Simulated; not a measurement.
CaO, CaS, CaSe: one prototype (CsCl type), with O, S, Se on the same site. Each was relaxed with r2SCAN, and the gaps are read on those cells (d direct, i indirect). Computed values alone, no measurements; non-magnetic cells, some hypothetical.

Question: Order them by the HSE06 gap, smallest first (an overlap counts as negative).
A. CaS
B. CaSe
C. CaO

Answer: B (1.54 eV), A (2.26 eV), C (4.48 eV).

Question: And by the lattice length a, shortest first.
A. CaO
B. CaS
C. CaSe

Answer: A (2.903 Å), B (3.477 Å), C (3.635 Å).

Question: And by the mean ε∞ (r2SCAN), smallest first.
A. CaS
B. CaSe
C. CaO

Answer: C (4.1), A (5.7), B (6.5).

The runs are scalar-relativistic, without spin-orbit coupling.

The meshes of the hybrids are coarse, so their gaps aren't converged to the digits shown.

Timing: 24 timed runs behind this (inputs of 2 atoms) needed 0.84 to 66 s of wall time each (median 5.7 s), on 2 threads of various AMD EPYC and Arm Neoverse processors. The hosts were shared, so the times are rough. The program was a development build.
